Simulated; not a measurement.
Relaxed sheet of InPF2 (a trial structure of the chair type), cell area A = 16.321 Å²:

```
CELL_PARAMETERS angstrom
4.34115 0.00000 0.00000
-2.17057 3.75954 0.00000
0.00000 0.00000 32.00000
ATOMIC_POSITIONS crystal
In 0.33333 0.66667 0.51154
P 0.66667 0.33333 0.48888
F 0.33333 0.66667 0.57271
F 0.66667 0.33333 0.43781
```

All numbers below come from DFT PBE+D3(BJ), scalar-relativistic, plane waves, PAW. Cutoff 420 eV; k points 9×9×1 on the computed 4-atom cell (Γ-centred); Gaussian smearing, width 0.02 eV; no spin polarisation. No periodic images along c.

Under biaxial strain, atoms relaxed, stress positive in compression; ΔE is the free energy at this smearing, of which the stress is the derivative:

```csv
strain (%),σxx (N/m),σyy (N/m),ΔE (meV/cell),thickness (Å)
-2,0.927,0.927,18.24,4.353
+2,-0.764,-0.764,16.13,4.286
```

(1) Which in-plane elastic constants follow from the stresses?

(2) Do the energies agree?

(3) The unstrained thickness between the outer atoms is 4.317 Å. How does it respond?

(4) The gap on the k mesh is 1.160 eV at −2 %, 0.993 eV unstrained and 0.809 eV at +2 %. What is its slope?

## Answers

(1) With εxx = εyy = ε the tension along x is (C11 + C12)ε. The central difference gives C11 + C12 = (0.927 − (-0.764))/0.04 = 42.3 N/m and C22 + C12 = 42.3 N/m. The layer modulus for a change of area, (C11 + C22 + 2C12)/4, is 21.1 N/m.

(2) The second difference [ΔE(−ε) + ΔE(+ε)]/(A·ε²) = (18.24 + 16.13) meV/(16.321 Å² × 0.0004) × 16.02 N/m per eV/Å² = 84.3 N/m should equal C11 + C22 + 2C12 = 84.5 N/m; they differ by 0.2 %, so the two routes agree. The stress in compression and in tension differ in size because of the third-order constants.

(3) d ln t/dε = (4.286 − 4.353)/(4.317 × 0.04) = -0.39: the sheet thins as it is stretched, as its bonds turn towards the plane.

(4) On the stretched side -92 meV a percent, on the compressed side -83 meV a percent.

Wall-clock times with 4 atoms in the input, where recorded: PBE+D3(BJ) cell relaxation, 43 s; PBE+D3(BJ) relaxation (5 runs), 38 to 55 s each. They ran on one thread (processor not recorded). Each time covers all that its run computed. The program was a development build.
